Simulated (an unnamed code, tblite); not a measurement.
Te$_{2}$Pt: GFN1-xTB, run from Python

These are simulated results from tblite 0.8.0, not measurements. The cell was built from a prototype and was relaxed with r2SCAN in plane waves (unnamed code). It may be hypothetical. It is a single sheet, repeated along a and b, with vacuum along c. All runs are without spin polarisation.

The sheet's in-plane cell has a = 3.983 Å, b = 3.983 Å (γ = 120.0°), and its outermost atoms lie 2.79 Å apart along the normal. Around Pt lie 6 Te at 2.69 Å; around Te lie 3 Pt at 2.69 Å.

tblite solves periodic systems at the zone centre alone, so the script builds a cluster of 3×3×1 conventional cells (27 atoms), which folds in a coarse mesh of k points.

The script, run.py:

```python
import json
from ase import Atoms
from ase.build import make_supercell
from ase.units import Bohr, GPa, Hartree
from tblite.interface import Calculator

atoms = Atoms(['Pt', 'Te', 'Te'],
              cell=[[3.98339531, 0.0, 0.0], [-1.99169765, 3.44972153, 0.0], [0.0, 0.0, 30.52658753]],
              scaled_positions=[[0.0, 0.0, 0.294824962], [0.333333333, 0.666666667, 0.340599299], [0.666666667, 0.333333333, 0.249050624]],
              pbc=True)
cluster = make_supercell(atoms, [[3, 0, 0], [0, 3, 0], [0, 0, 1]])
calc = Calculator('GFN1-xTB', cluster.numbers, cluster.positions / Bohr, lattice=cluster.cell[:] / Bohr, periodic=cluster.pbc)
calc.set('temperature', 0.02 / Hartree)
calc.set('max-iter', 150)
res = calc.singlepoint()
levels = res.get('orbital-energies') * Hartree
nv = round(res.get('orbital-occupations').sum() / 2)
cells = len(cluster) // len(atoms)
out = {'energy_per_cell': res.get('energy') * Hartree / cells, 'homo': levels[nv - 1], 'lumo': levels[nv],
       'stress': (-res.get('virial') * Hartree / cluster.get_volume() / GPa).tolist(), 'charges': res.get('charges')[:len(atoms)].tolist(), 'electrons': 2 * nv / cells}
json.dump(out, open('results.json', 'w'))
for key, value in out.items():
    print(key, value)
```

Command: `python run.py`.

The log:

```
------------------------------------------------------------
  cycle        total energy    energy error   density error
------------------------------------------------------------
      1     -108.8253376021  -1.0874563E+02   6.1667645E-01
      2     -108.8556743014  -3.0336699E-02   3.1471806E-01
      3     -108.7787287826   7.6945519E-02   2.3375188E-01
      4     -108.9088171406  -1.3008836E-01   6.1042674E-03
      5     -108.9089511652  -1.3402464E-04   2.3827758E-03
      6     -108.9089660781  -1.4912898E-05   9.5769141E-05
      7     -108.9089658255   2.5266210E-07   1.3882329E-04
      8     -108.9089661301  -3.0460710E-07   4.8855415E-05
      9     -108.9089661714  -4.1332086E-08   4.5088821E-06
------------------------------------------------------------

energy_per_cell -329.2848800005029
homo -8.794135762593509
lumo -7.698102958858122
stress [[-0.13181467174888106, -1.5910229429098554e-07, 2.4464748605466645e-08], [-1.591022942824885e-07, -0.13181483051859919, -4.84772047702469e-09], [2.446474859916855e-08, -4.847720476897566e-09, -0.3807152716735989]]
charges [-0.13583244267404504, 0.06791785282661819, 0.06791684485804474]
electrons 22.0
```

The cycle table is in hartree for the whole cluster, and the lines after it are in eV (the energy for one cell). The printed stress is in GPa and positive in compression, and the pressure is its mean diagonal, here averaged over the vacuum too.

GFN1-xTB gives a gap of 1.10 eV. On the same cell, plane-wave PBE (unnamed code, 12×12×1 k points and the special points) gives a gap of 0.71 eV and r2SCAN a gap of 0.86 eV; on shared hosts these took about 20 and 51 core-seconds on the 3-atom cell. Spin-orbit coupling, left out in all these runs, can cut or reorder the gap by tenths of an eV, up to about 1 eV with Pb or Bi. xTB was fitted to molecules, so gaps, charges and pressures of solids can be far off, and the gap also depends on the size of the cluster.

xTB was fitted mostly to molecules, and a small cluster samples few k points, so gaps, pressures and kinks along a curve can be far from a solid's.

No spin-orbit coupling is included; it can move band edges with weight on the heavy atoms by tenths of an eV.
